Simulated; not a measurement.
Equation of state of gold, omega (AlB2-type)

These are results of DFT, BLYP, plane waves (420 eV) with PAW, scalar-relativistic, not measurements. The PAW files were generated under PBE, with cores re-solved for the functional.

The cell is scaled uniformly from the relaxed one, with fractional coordinates and shape fixed. Energies are extrapolated to zero smearing, pressures are those at the given smearing. Magnetic state: spin not included.

```json
{"V (Å³/atom)": "17.489", "E − E₀ (meV/atom)": "115.1", "P (GPa)": "18.13"}
{"V (Å³/atom)": "18.284", "E − E₀ (meV/atom)": "45.7", "P (GPa)": "10.31"}
{"V (Å³/atom)": "19.079", "E − E₀ (meV/atom)": "10.1", "P (GPa)": "4.40"}
{"V (Å³/atom)": "19.874", "E − E₀ (meV/atom)": "0.0", "P (GPa)": "-0.10"}
{"V (Å³/atom)": "20.669", "E − E₀ (meV/atom)": "9.4", "P (GPa)": "-3.50"}
{"V (Å³/atom)": "21.464", "E − E₀ (meV/atom)": "33.6", "P (GPa)": "-6.05"}
{"V (Å³/atom)": "22.259", "E − E₀ (meV/atom)": "68.8", "P (GPa)": "-7.94"}
```

**Question.** Fit a third-order Birch-Murnaghan equation.

**Answer.** V₀ = 19.85 Å³/atom, B₀ = 98 GPa, B₀′ = 5.9.

Run times: 7 timed runs behind this (BLYP equation of state; inputs of 3 atoms) took 1.5 to 2.3 s of wall time each (median 1.6 s), on 2 threads of AMD EPYC 9R45 (Zen 5). The hosts were shared with other jobs. The program was a development build.
